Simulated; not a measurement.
**Trial structures of CuMo7: starts and ends**

All numbers below come from DFT PBE, scalar-relativistic, plane waves, PAW. All cells share a 420 eV cutoff and Γ-centred k meshes spaced about 0.3 Å⁻¹ or finer (0.25 for metals, 2π included). No spin polarisation in the final relaxations.

Each guess was relaxed in cell and atoms at zero pressure, within the symmetry of its start. All energies are static (0 K, no zero-point motion). Coordination counts all near atoms (those within 1.25 times the shortest distance at each site; a plus sign parts nearer from farther groups; a slash parts the counts of unlike sites).

```json
{"guess": "1", "made from": "a cell proposed by chemical analogy", "start group": "Pm-3", "V start (Å³/atom)": "16.0", "end group": "Pm-3", "V end (Å³/atom)": "15.5", "coordination at the end": "Cu 12, Mo 12/2+12", "gap on mesh (eV)": "0", "E over the lowest end (meV/atom)": "62"}
{"guess": "2", "made from": "a cell proposed by chemical analogy", "start group": "Cmmm", "V start (Å³/atom)": "15.6", "end group": "Cmmm", "V end (Å³/atom)": "15.4", "coordination at the end": "Cu 8+6, Mo 8+6", "gap on mesh (eV)": "0", "E over the lowest end (meV/atom)": "0"}
{"guess": "3", "made from": "a cell proposed by chemical analogy", "start group": "P4/mmm", "V start (Å³/atom)": "15.6", "end group": "P4/mmm", "V end (Å³/atom)": "15.3", "coordination at the end": "Cu 10+4, Mo 14/8+6", "gap on mesh (eV)": "0", "E over the lowest end (meV/atom)": "52"}
{"guess": "4", "made from": "a cell proposed by chemical analogy", "start group": "Im-3m", "V start (Å³/atom)": "15.8", "end group": "?", "V end (Å³/atom)": "?", "coordination at the end": "?", "gap on mesh (eV)": "?", "E over the lowest end (meV/atom)": "?"}
```

Guess 4 as it starts:

```
CELL_PARAMETERS angstrom
-3.16000 3.16000 3.16000
3.16000 -3.16000 3.16000
3.16000 3.16000 -3.16000
ATOMIC_POSITIONS crystal
Cu 0.00000 0.00000 0.00000
Mo 0.00000 0.50000 0.50000
Mo 0.50000 0.50000 0.50000
Mo 0.50000 0.50000 0.00000
Mo 0.50000 0.00000 0.00000
Mo 0.00000 0.50000 0.00000
Mo 0.50000 0.00000 0.50000
Mo 0.00000 0.00000 0.50000
```

Problem. Fill in the missing row: what does this guess relax into, and where does it rank?

Solution. It ends in Cu and Mo ordered on bcc sites, space group Im-3m (No. 229), with a = 6.269 Å, 15.4 Å³/atom and no gap; its coordination is Cu 8+6, Mo 8+6. It lies 82 meV/atom over the lowest end, above guess 1 and so the highest of the set. Counting all near atoms, this end and the lowest (guess 2) both have Cu 8+6, Mo 8+6.

```cif
data_structure
_symmetry_space_group_name_H-M 'Im-3m'
_symmetry_Int_Tables_number 229
_cell_length_a 6.2692
_cell_length_b 6.2692
_cell_length_c 6.2692
_cell_angle_alpha 90.000
_cell_angle_beta 90.000
_cell_angle_gamma 90.000
_cell_volume 246.39
loop_
_atom_site_label
_atom_site_type_symbol
_atom_site_symmetry_multiplicity
_atom_site_Wyckoff_symbol
_atom_site_fract_x
_atom_site_fract_y
_atom_site_fract_z
_atom_site_occupancy
Cu1 Cu 2 a 0.00000 0.00000 0.00000 1
Mo1 Mo 6 b 0.50000 0.00000 0.00000 1
Mo2 Mo 8 c 0.25000 0.25000 0.25000 1
```

The zero of energy is the elements' standard structures at the same level; no fitted shifts are applied.

Problem. Is the lowest end bound against the elements?

Solution. No: its formation energy is +0.07 eV/atom. The separate elements lie lower, so it is unstable against them.

For metals, differences of a few meV/atom aren't resolved. With atoms moved at random, Cmmm and P4/mmm came back. Without a clear test, and held by symmetry: Pm-3 and Im-3m. A lower structure may well exist outside this small set. Some structure types and database cells were kept out of the candidates from the start, so a known form may be missing.

Cost: 8 of the runs behind this (PBE cell relaxation; inputs of 8 atoms) took 24 s to 4 min of wall time each (median 53 s), on one thread of Intel Xeon at 2.7 GHz. Launch command: `dft run input.yaml --threads 1 --pin off --max-ram 2560MiB --backend cpu --events-out ev --progress --plain --runs-dir out`. The hosts were shared, so the times are rough. The program was a development build.
